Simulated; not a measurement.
Ordered cells of (Al,Ga)N on the wurtzite lattice and the end members AlN and GaN in the same lattice type (10.40 and 11.37 Å³ an atom), all relaxed with r2SCAN in a PAW code; x is the share of Ga. Simulated, non-magnetic, generated structures, which need not be known phases.

- Al3GaN4 (Pm, 8 atoms): the symmetry is Pm (No. 6, monoclinic); conventional cell a = 5.038 Å, b = 3.125 Å, c = 5.410 Å, β = 90.0°, 10.65 Å³ an atom. Al has 4 N at 1.89–1.90 Å; Al has 4 N at 1.88–1.90 Å; Ga has 4 N at 1.93–1.96 Å; N has 3 Al at 1.89–1.90 Å and 1 Ga at 1.94 Å; N has 2 Al at 1.88–1.89 Å and 2 Ga at 1.93 Å; N has 4 Al at 1.90 Å; N has 3 Al at 1.89 Å and 1 Ga at 1.96 Å.
- AlGaN2 (P3m1, 8 atoms): it is trigonal, P3m1 (No. 156); a = 3.144 Å, c = 10.177 Å in the conventional setting, 10.89 Å³ an atom. Al has 4 N at 1.89–1.90 Å; Ga has 4 N at 1.93–1.96 Å; Al has 4 N at 1.89–1.91 Å; N has 4 Al at 1.89–1.91 Å; N has 4 Ga at 1.93–1.96 Å; N has 1 Al at 1.89 Å and 3 Ga at 1.93 Å; N has 3 Al at 1.90 Å and 1 Ga at 1.96 Å.
- AlGaN2 (Pmc2_1, 8 atoms): the symmetry is Pmc2_1 (No. 26, orthorhombic); a = 3.145 Å, b = 5.438 Å, c = 5.092 Å in the conventional setting, 10.89 Å³ an atom. Around Al lie 4 N at 1.89 Å; around Ga lie 4 N at 1.94–1.96 Å; around N lie 2 Al at 1.89 Å and 2 Ga at 1.94 Å; around N lie 2 Al at 1.89 Å and 2 Ga at 1.95–1.96 Å.
- AlGa3N4 (Pm, 8 atoms): the symmetry is Pm (No. 6, monoclinic); a = 5.139 Å, b = 3.163 Å, c = 5.477 Å, β = 90.0° in the conventional setting, 11.13 Å³ an atom. Al has 4 N at 1.89–1.90 Å; Ga has 4 N at 1.95–1.96 Å; Ga has 4 N at 1.94–1.96 Å; Ga has 4 N at 1.94–1.95 Å; N has 1 Al at 1.90 Å and 3 Ga at 1.94 Å; N has 4 Ga at 1.94–1.95 Å; N has 2 Al at 1.90 Å and 2 Ga at 1.96 Å; N has 1 Al at 1.89 Å and 3 Ga at 1.95 Å.

```tsv
cell	x	energy above the end members (meV/atom)	volume against the straight line (%)
Al3GaN4 (Pm, 8 atoms)	0.250	+4	0.0
AlGaN2 (P3m1, 8 atoms)	0.500	+7	0.0
AlGaN2 (Pmc2_1, 8 atoms)	0.500	+3	0.0
AlGa3N4 (Pm, 8 atoms)	0.750	+4	0.0
```
The energies are static r2SCAN values for these orderings, counted from the weighted end members.

Timing: 26 timed runs behind this (inputs of 4 to 8 atoms) took 2.1 to 78 s of wall time each (median 15 s), on 2 to 4 threads of various AMD EPYC, Arm Neoverse and Intel Xeon processors. For example: r2SCAN single point (6 runs), 3.8 to 27 s each; r2SCAN relaxation (6 runs), 9.6 to 52 s each. Launch command of the longest: `dft run input.yaml --threads 2 --pin off --max-ram 29491MiB --backend cpu --events-out ev --progress --plain --runs-dir out`. The times give a sense of scale, and aren't a controlled comparison. The hosts were shared, so the times are rough. The program was a development build.
